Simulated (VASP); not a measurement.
# A VASP study of BaTiO3 (PBEsol): structure first, properties next, part 6 of 8

How well does PBEsol reproduce what experiment finds for BaTiO3? The cell is relaxed first, and properties follow on it. The start is a cell from a database of measured crystal structures.

VASP 6.6.1, plane waves and PAW; the level of theory is named at each step.

So far, gap on the k-mesh (eV): step 2 (relaxing cell and atoms (PBEsol)) 1.76; step 5 (density of states (PBEsol)) 1.76; step 6 (vibrations at Γ (PBEsol)) 1.76; step 7 (response to an electric field (PBEsol)) 1.87. The relaxed cell has a = 3.968, c = 4.068 Å (conventional setting).

The database entry behind the starting cell differs from later determinations by our own check (c/a about 0.6 % short), so it need not match the best structure at ambient conditions.

### Step 8. Optical spectrum (PBEsol)

Level of this step: PBEsol; plane waves and PAW (Ba_sv, Ti_sv, O) (VASP).

LOPTICS sums transitions from filled to empty bands. The mesh is finer than in the run before. NBANDS is raised for it.

INCAR

```
SYSTEM = BaTiO3
PREC = Accurate
ENCUT = 520
EDIFF = 1E-06
NELM = 100
ISMEAR = 0
SIGMA = 0.05
LREAL = .FALSE.
ALGO = Normal
GGA = PS
NBANDS = 60
LORBIT = 11
LWAVE = .FALSE.
LCHARG = .FALSE.
KPAR = 4
LOPTICS = .TRUE.
NEDOS = 1500
CSHIFT = 0.1
```

POSCAR

```
BaTiO3
1.0
    3.9682067146      0.0000000000      0.0000000000
    0.0000000000      3.9682067146      0.0000000000
    0.0000000000      0.0000000000      4.0683841464
Ba Ti O
1 1 3
Direct
    0.0000000000      0.0000000000      0.9984746544
    0.5000000000      0.5000000000      0.4817189877
    0.5000000000      0.5000000000      0.0291996138
    0.5000000000      0.0000000000      0.5168033721
    0.0000000000      0.5000000000      0.5168033721
```

KPOINTS

```
Automatic mesh
0
Gamma
8 8 8
0 0 0
```

Potentials, in the order of the species: Ba_sv, Ti_sv and O (PBE family, release 64).

Launch:

```console
$ mpirun -np 4 vasp_std
```

The program printed:

```text
[... set-up lines as in an earlier step ...]
 entering main loop
       N       E                     dE             d eps       ncg     rms          rms(c)
DAV:   1     0.352441554517E+03    0.35244E+03   -0.16872E+04  9008   0.722E+02
DAV:   2    -0.179477876809E+02   -0.37039E+03   -0.34067E+03  9552   0.231E+02
DAV:   3    -0.507510217284E+02   -0.32803E+02   -0.31679E+02 11684   0.671E+01
DAV:   4    -0.520486211674E+02   -0.12976E+01   -0.12896E+01 10828   0.115E+01
DAV:   5    -0.520708749784E+02   -0.22254E-01   -0.22249E-01 10620   0.137E+00    0.233E+01
DAV:   6    -0.426490005448E+02    0.94219E+01   -0.14231E+01 12228   0.309E+01    0.103E+01
DAV:   7    -0.421695360278E+02    0.47946E+00   -0.41160E+00 11052   0.994E+00    0.692E+00
DAV:   8    -0.421491020721E+02    0.20434E-01   -0.12260E+00 11104   0.650E+00    0.352E+00
DAV:   9    -0.420466759481E+02    0.10243E+00   -0.22504E-01 10844   0.235E+00    0.195E+00
DAV:  10    -0.420016759356E+02    0.45000E-01   -0.66671E-02 11380   0.152E+00    0.338E-01
DAV:  11    -0.420016429543E+02    0.32981E-04   -0.49573E-03 10140   0.276E-01    0.212E-01
DAV:  12    -0.420014667830E+02    0.17617E-03   -0.33291E-04 11656   0.796E-02    0.842E-02
DAV:  13    -0.420015216477E+02   -0.54865E-04   -0.77922E-05  9964   0.404E-02    0.503E-02
DAV:  14    -0.420014947295E+02    0.26918E-04   -0.79612E-05 10316   0.514E-02    0.908E-03
DAV:  15    -0.420014945296E+02    0.19992E-06   -0.26384E-06 10260   0.631E-03
   1 F= -.42001495E+02 E0= -.42001495E+02  d E =-.200935E-10
 optical routines
 imaginary and real dielectric function
 recalculating local potential from charge density
 direction            1
 direction            2
 direction            3
```

Run time: 69 s. Hardware: 4 MPI ranks of Intel Xeon Platinum 8259CL at 2.50GHz (Skylake/Cascade Lake), shared host; peak memory 2.2 GiB; 4.5 min of CPU time.

OUTCAR, selected parts (step 8):

```text
   k-points           NKPTS =     75   k-points in BZ     NKDIM =     75   number of bands    NBANDS=     60

   NELECT =      40.0000    total number of electrons

 E-fermi :   4.0057

 k-point     1 :       0.0000    0.0000    0.0000
  band No.  band energies     occupation
    ...
     16       2.3398      2.00000
     17       2.5460      2.00000
     18       3.2642      2.00000
     19       3.3795      2.00000
     20       3.3795      2.00000
     21       5.5729      0.00000
     22       5.9758      0.00000
     23       5.9758      0.00000
     24       7.9526      0.00000
     25       8.0650      0.00000
    ...

  Total       -0.0244374     -0.0244374     -0.0134644      0.0000000      0.0000000      0.0000000
  in kB       -0.6111607     -0.6111607     -0.3367332      0.0000000      0.0000000      0.0000000
  external PRESSURE =      -0.5196849 kB  Pullay stress =       0.0000000 kB

 POSITION                                       TOTAL-FORCE (eV/Angst)
 -----------------------------------------------------------------------------------
      0.00000      0.00000      4.06218        -0.000000      0.000000     -0.003517
      1.98410      1.98410      1.95982        -0.000000     -0.000000      0.002928
      1.98410      1.98410      0.11880        -0.000000     -0.000000      0.004700
      1.98410      0.00000      2.10255        -0.000000      0.000000     -0.002056
      0.00000      1.98410      2.10255         0.000000      0.000000     -0.002056
 -----------------------------------------------------------------------------------
    total drift:                                0.000000      0.000000     -0.000264

  FREE ENERGIE OF THE ION-ELECTRON SYSTEM (eV)
  ---------------------------------------------------
  free  energy   TOTEN  =       -42.0014945296 eV

  energy  without entropy=      -42.0014945296  energy(sigma->0) =      -42.00149453

 plasma frequency squared (from intraband transitions) (eV^2)
  --------------------------------------------------------------------------------------
       0.000       0.000       0.000
       0.000       0.000       0.000
       0.000       0.000       0.000

[... 8 parts as in an earlier step ...]

[... 8 further parts left out ...]
```

These are independent-particle spectra without excitons or local fields, and fine structure depends on the mesh and on CSHIFT.

This step gave:

```yaml
bands: 60
irreducible_k_points: 75
fermi_energy: 4.006 eV
pressure: -0.05197 GPa
valence_top_at_k: 0.5, 0.5, 0.5
gap_on_the_k_mesh: 1.761 eV
least_direct_gap_on_the_k_mesh: 2.193 eV
```

The imaginary dielectric function has structure finer than the step of the table below, so its rows give means over 1 eV, whole bins alone (the curve runs from 0 to 25.0 eV). Peaks (eV: height): xx 4.2: 9.29, 7.5: 5.23, 8.9: 5.24, 18.4: 4.78; zz 4.2: 9.21, 6.5: 4.93, 7.3: 6.74, 8.3: 5.77, 9.0: 6.18, 18.3: 5.04.

Table of imaginary dielectric function by photon energy; means over each step:

| photon energy (eV) | xx | zz |
| --- | --- | --- |
| 1 | 0.0611 | 0.0375 |
| 2 | 0.545 | 0.127 |
| 3 | 3.58 | 1.32 |
| 4 | 7.65 | 6.81 |
| 5 | 4.28 | 5.38 |
| 6 | 3.09 | 4.24 |
| 7 | 4.31 | 4.90 |
| 8 | 4.55 | 4.79 |
| 9 | 4.67 | 5.10 |
| 10 | 4.27 | 4.06 |
| 11 | 3.14 | 3.05 |
| 12 | 1.87 | 1.88 |
| 13 | 1.03 | 1.06 |
| 14 | 0.841 | 0.819 |
| 15 | 1.40 | 1.28 |
| 16 | 1.99 | 1.67 |
| 17 | 2.87 | 2.68 |
| 18 | 3.85 | 4.18 |
| 19 | 4.17 | 4.10 |
| 20 | 2.06 | 2.10 |
| 21 | 1.38 | 1.30 |
| 22 | 1.03 | 1.09 |
| 23 | 0.924 | 0.826 |
| 24 | 0.516 | 0.551 |

Table of real dielectric function by photon energy:

| photon energy (eV) | xx | zz |
| --- | --- | --- |
| 0 | 6.62 | 6.19 |
| 1 | 6.88 | 6.36 |
| 2 | 8.18 | 7.02 |
| 3 | 9.30 | 9.00 |
| 4 | 7.22 | 9.97 |
| 5 | 2.12 | 3.20 |
| 6 | 3.87 | 3.28 |
| 7 | 4.02 | 5.00 |
| 8 | 2.83 | 2.59 |
| 9 | 1.13 | 1.31 |
| 10 | 0.607 | 0.0449 |
| 11 | -0.294 | -0.186 |
| 12 | -0.395 | -0.248 |
| 13 | 0.417 | 0.332 |
| 14 | 1.29 | 1.15 |
| 15 | 1.84 | 1.62 |
| 16 | 2.31 | 2.43 |
| 17 | 1.66 | 2.09 |
| 18 | 2.17 | 2.15 |
| 19 | -0.591 | -0.732 |
| 20 | -1.23 | -1.40 |
| 21 | -1.00 | -1.09 |
| 22 | -0.542 | -0.431 |
| 23 | -0.561 | -0.607 |
| 24 | -0.248 | -0.201 |

Its static limit, 6.47, stands beside 6.21 from the response with local fields; local fields, the finite band count and the meshes make the difference. The mean of ε2 over directions passes 5 % of its top at 2.15 eV, against a least direct gap of 2.19 eV on this mesh; what lies under the gap is the tail of the broadening by CSHIFT. The indirect gap (1.76 eV in the band run) doesn't show, since phonons are left out.

### Step 9. Band structure (PBEsol + SOC)

This step: PBEsol, spin-orbit coupling; plane waves and PAW (Ba_sv, Ti_sv, O) (VASP 6.6.1).

The mesh alone shows little of the dispersion and can miss band extrema, so KPOINTS_OPT adds a path through the symmetry points after the self-consistent cycle. Spin-orbit coupling needs spinors and the noncollinear program, where each band holds one electron.

INCAR

```
SYSTEM = BaTiO3
PREC = Accurate
ENCUT = 520
EDIFF = 1E-06
NELM = 100
ISMEAR = 0
SIGMA = 0.05
LREAL = .FALSE.
ALGO = Normal
GGA = PS
LNONCOLLINEAR = .TRUE.
MAGMOM = 0 0 0 0 0 0 0 0 0 0 0 0 0 0 0
NBANDS = 52
GGA_COMPAT = .FALSE.
LASPH = .TRUE.
LSORBIT = .TRUE.
LMAXMIX = 4
LORBIT = 11
LWAVE = .FALSE.
LCHARG = .FALSE.
KPAR = 4
```

POSCAR is that of step 8.

KPOINTS

```
Automatic mesh
0
Gamma
5 5 5
0 0 0
```

KPOINTS_OPT

```
Line mode
16
Line-mode
Reciprocal
  0.00000000   0.00000000   0.00000000 GAMMA
  0.00000000   0.50000000   0.00000000 X

  0.00000000   0.50000000   0.00000000 X
  0.50000000   0.50000000   0.00000000 M

  0.50000000   0.50000000   0.00000000 M
  0.00000000   0.00000000   0.00000000 GAMMA

  0.00000000   0.00000000   0.00000000 GAMMA
  0.00000000   0.00000000   0.50000000 Z

  0.00000000   0.00000000   0.50000000 Z
  0.00000000   0.50000000   0.50000000 R

  0.00000000   0.50000000   0.50000000 R
  0.50000000   0.50000000   0.50000000 A

  0.50000000   0.50000000   0.50000000 A
  0.00000000   0.00000000   0.50000000 Z

  0.00000000   0.50000000   0.00000000 X
  0.00000000   0.50000000   0.50000000 R

  0.50000000   0.50000000   0.00000000 M
  0.50000000   0.50000000   0.50000000 A
```

Launch:

```console
$ mpirun -np 4 vasp_ncl
```

The program printed:

```text
[... set-up lines as in an earlier step ...]
 entering main loop
       N       E                     dE             d eps       ncg     rms          rms(c)
DAV:   1     0.496634134431E+03    0.49663E+03   -0.19856E+04  3120   0.167E+03
DAV:   2     0.258725518968E+02   -0.47076E+03   -0.43958E+03  3344   0.480E+02
DAV:   3    -0.475233716990E+02   -0.73396E+02   -0.71972E+02  4148   0.181E+02
DAV:   4    -0.520422027035E+02   -0.45188E+01   -0.45068E+01  4560   0.424E+01
DAV:   5    -0.522653745443E+02   -0.22317E+00   -0.22302E+00  4384   0.786E+00    0.239E+01
DAV:   6    -0.422402610392E+02    0.10025E+02   -0.51597E+01  4596   0.718E+01    0.994E+00
DAV:   7    -0.423711438768E+02   -0.13088E+00   -0.10088E+01  4376   0.250E+01    0.700E+00
DAV:   8    -0.421886979748E+02    0.18245E+00   -0.77357E-01  4380   0.919E+00    0.294E+00
DAV:   9    -0.422061349273E+02   -0.17437E-01   -0.23571E-01  4292   0.317E+00    0.104E+00
DAV:  10    -0.422024318349E+02    0.37031E-02   -0.70321E-02  4200   0.238E+00    0.486E-01
DAV:  11    -0.421999690543E+02    0.24628E-02   -0.47458E-03  4580   0.832E-01    0.108E-01
DAV:  12    -0.421998034878E+02    0.16557E-03   -0.15988E-03  3560   0.283E-01    0.451E-02
DAV:  13    -0.421997918156E+02    0.11672E-04   -0.12401E-04  4340   0.104E-01    0.269E-02
DAV:  14    -0.421997914427E+02    0.37295E-06   -0.42736E-05  4372   0.666E-02    0.161E-02
DAV:  15    -0.421997915265E+02   -0.83786E-07   -0.13681E-05  4888   0.381E-02    0.114E-02
DAV:  16    -0.421997905900E+02    0.93642E-06   -0.67959E-06  4384   0.291E-02
   1 F= -.42199791E+02 E0= -.42199791E+02  d E =-.455852E-26  mag=    -0.0000    -0.0000    -0.0000
 Start KPOINTS_OPT (optional k-point list driver)
k-point batch [1-30\144]
       N       E                     dE             ncg
DAV:   1     0.309421186846E+04   -0.17348E+05     3128
DAV:   2    -0.997160786572E+04   -0.13066E+05     3376
DAV:   3    -0.118984238958E+05   -0.19268E+04     4512
DAV:   4    -0.120518694819E+05   -0.15345E+03     4376
DAV:   5    -0.120601195954E+05   -0.82501E+01     4532
DAV:   6    -0.120602858518E+05   -0.16626E+00     4228
DAV:   7    -0.120602919833E+05   -0.61315E-02     4460
DAV:   8    -0.120602920616E+05   -0.78325E-04     4212
DAV:   9    -0.120602920641E+05   -0.25139E-05     2908
DAV:  10    -0.120602920643E+05   -0.21216E-06     2192
[...]
k-point batch [121-144\144]
       N       E                     dE             ncg
DAV:   1     0.816400579101E+04   -0.29680E+05     2496
DAV:   2    -0.233877330199E+04   -0.10503E+05     2692
DAV:   3    -0.394166523252E+04   -0.16029E+04     3760
DAV:   4    -0.406275471885E+04   -0.12109E+03     3404
DAV:   5    -0.406890729601E+04   -0.61526E+01     3656
DAV:   6    -0.406900233921E+04   -0.95043E-01     3284
DAV:   7    -0.406900530696E+04   -0.29677E-02     3664
DAV:   8    -0.406900536354E+04   -0.56582E-04     3304
DAV:   9    -0.406900536514E+04   -0.15976E-05     2404
DAV:  10    -0.406900536526E+04   -0.12020E-06     1768
```

It took 3.9 min on 4 MPI ranks; peak memory 1.9 GiB.

OUTCAR, selected parts (step 9):

```text
   k-points           NKPTS =     30   k-points in BZ     NKDIM =     30   number of bands    NBANDS=     52

   NELECT =      40.0000    total number of electrons

 E-fermi :   3.9846

 k-point     1 :       0.0000    0.0000    0.0000
  band No.  band energies     occupation
    ...
     36       3.2343      1.00000
     37       3.3766      1.00000
     38       3.3766      1.00000
     39       3.4238      1.00000
     40       3.4238      1.00000
     41       5.5724      0.00000
     42       5.5724      0.00000
     43       5.9638      0.00000
     44       5.9638      0.00000
     45       5.9890      0.00000
    ...

  Total       -0.0238319     -0.0238319     -0.0054399      0.0000000      0.0000000      0.0000000
  in kB       -0.5960163     -0.5960163     -0.1360466      0.0000000      0.0000000      0.0000000
  external PRESSURE =      -0.4426931 kB  Pullay stress =       0.0000000 kB

 POSITION                                       TOTAL-FORCE (eV/Angst)
 -----------------------------------------------------------------------------------
      0.00000      0.00000      4.06218         0.000000      0.000000     -0.005243
      1.98410      1.98410      1.95982        -0.000000     -0.000000     -0.009783
      1.98410      1.98410      0.11880        -0.000000      0.000000      0.008699
      1.98410      0.00000      2.10255        -0.000000      0.000000      0.003163
      0.00000      1.98410      2.10255        -0.000000     -0.000000      0.003163
 -----------------------------------------------------------------------------------
    total drift:                                0.000000      0.000000      0.000329

  FREE ENERGIE OF THE ION-ELECTRON SYSTEM (eV)
  ---------------------------------------------------
  free  energy   TOTEN  =       -42.1997905900 eV

  energy  without entropy=      -42.1997905900  energy(sigma->0) =      -42.19979059

 Spin-Orbit-Coupling matrix elements
 Ion:    1  E_soc:     -0.3865815
 Ion:    2  E_soc:     -0.0101362
 Ion:    3  E_soc:     -0.0002673
 Ion:    4  E_soc:     -0.0002622
 Ion:    5  E_soc:     -0.0002622

 magnetization (x)
# of ion       s       p       d       tot
------------------------------------------
    1        0.000   0.000  -0.000  -0.000
    2        0.000  -0.000   0.000  -0.000
    3        0.000  -0.000   0.000  -0.000
    4       -0.000  -0.000   0.000  -0.000
    5        0.000  -0.000   0.000  -0.000
--------------------------------------------------
tot         -0.000  -0.000  -0.000  -0.000

 magnetization (y)
# of ion       s       p       d       tot
------------------------------------------
    1        0.000   0.000   0.000   0.000
    2        0.000   0.000   0.000   0.000
    3        0.000   0.000   0.000   0.000
    4        0.000   0.000   0.000   0.000
    5        0.000   0.000   0.000   0.000
--------------------------------------------------
tot          0.000   0.000   0.000   0.000

 magnetization (z)
# of ion       s       p       d       tot
------------------------------------------
    1        0.000   0.000   0.000   0.000
    2        0.000   0.000   0.000   0.000
    3        0.000   0.000   0.000   0.000
    4        0.000   0.000   0.000   0.000
    5        0.000   0.000   0.000   0.000
--------------------------------------------------
tot          0.000   0.000   0.000   0.000

[... 6 parts as in an earlier step ...]

[... 10 further parts left out ...]
```

LASPH is switched on together with spin-orbit coupling, so the change from the scalar run holds both.

This step gave:

| Property | Result |
| --- | --- |
| SCF cycles | 16 |
| bands | 52 |
| irreducible k-points | 30 |
| free energy (TOTEN) | -42.20 eV |
| Fermi energy | 3.985 eV |
| pressure | -0.04427 GPa |
| least gap on mesh and path | 1.761 eV |
| least direct gap on mesh and path | 2.148 eV |

On-site spin-orbit energy by atom:

```csv
atom,on-site spin-orbit energy (eV)
Ba1,-0.387
Ti2,-0.010
O3,0.000
O4,0.000
O5,0.000
```

Electronic bands along the path, in eV, zero at the valence-band top; v1 is the highest filled band, c1 the lowest empty one:

```
          point     v4     v3     v2     v1    c1    c2    c3    c4
              Γ  -0.43  -0.43  -0.39  -0.39  1.76  1.76  2.15  2.15
0.47 of the way  -0.87  -0.86  -0.72  -0.69  2.20  2.21  2.67  2.68
              X  -1.24  -1.24  -1.05  -1.05  2.29  2.29  3.55  3.55
0.47 of the way  -1.15  -1.12  -0.61  -0.60  2.75  2.77  3.62  3.63
              M  -0.97  -0.97  -0.08  -0.08  3.64  3.64  3.66  3.66
0.47 of the way  -1.07  -1.06  -0.51  -0.51  2.75  2.77  3.02  3.03
              Γ  -0.43  -0.43  -0.39  -0.39  1.76  1.76  2.15  2.15
0.53 of the way  -0.63  -0.63  -0.57  -0.57  1.85  1.85  2.96  2.96
              Z  -0.75  -0.75  -0.72  -0.72  1.92  1.92  3.55  3.55
0.53 of the way  -1.18  -1.14  -0.67  -0.66  2.91  2.91  3.56  3.56
              R  -0.93  -0.93  -0.33  -0.33  3.57  3.57  3.59  3.59
0.53 of the way  -0.51  -0.51  -0.28  -0.28  3.84  3.85  3.91  3.91
              A  -0.24  -0.24   0.00   0.00  4.19  4.19  4.19  4.19
0.47 of the way  -0.78  -0.77  -0.63  -0.63  3.43  3.43  3.72  3.73
              Z  -0.75  -0.75  -0.72  -0.72  1.92  1.92  3.55  3.55
      jump to X  -1.24  -1.24  -1.05  -1.05  2.29  2.29  3.55  3.55
0.47 of the way  -1.32  -1.32  -0.79  -0.79  2.89  2.89  3.57  3.57
              R  -0.93  -0.93  -0.33  -0.33  3.57  3.57  3.59  3.59
      jump to M  -0.97  -0.97  -0.08  -0.08  3.64  3.64  3.66  3.66
0.53 of the way  -0.69  -0.69  -0.04  -0.04  3.92  3.92  3.93  3.93
              A  -0.24  -0.24   0.00   0.00  4.19  4.19  4.19  4.19
```

Of the projections kept (Ba, Ti, O), the largest for each band there; the rest of the weight can lie on other orbitals:

```
point      v4      v3      v2      v1       c1       c2       c3       c4
    Γ  O 0.88  O 0.88  O 0.88  O 0.88  Ti 0.97  Ti 0.97  Ti 0.85  Ti 0.85
    X  O 0.83  O 0.83  O 0.88  O 0.88  Ti 0.91  Ti 0.91  Ti 0.80  Ti 0.80
    M  O 0.86  O 0.86  O 0.98  O 0.98  Ti 0.82  Ti 0.82  Ti 0.82  Ti 0.82
    Γ  O 0.88  O 0.88  O 0.88  O 0.88  Ti 0.97  Ti 0.97  Ti 0.85  Ti 0.85
    Z  O 0.93  O 0.93  O 0.93  O 0.93  Ti 1.00  Ti 1.00  Ti 0.81  Ti 0.81
    R  O 0.87  O 0.87  O 0.97  O 0.97  Ti 0.82  Ti 0.82  Ti 0.82  Ti 0.82
```

The gap moves by +0.00 eV against PBEsol, which ran on another mesh.

(Part 6 of 8 ends here.)

[Lines on the potential files, build, host, timing and source positions are cut from VASP's logs without a mark.]

[Logs are printed without paths, hosts, clocks, repeated set-up lines and the standing remarks that a program may print on its own settings, such as how far it seeks lower states.]

[Hosts, paths, dates, database ids (printed as entryN), source tags and the programs' standing remarks are cut or masked in the printed files.]

[A measured line is paired with the nearest computed mode of its activity, which favours agreement.]

[In band tables of VASP the shares of atoms and orbitals are scaled to a sum of 1 inside the atoms' spheres.]
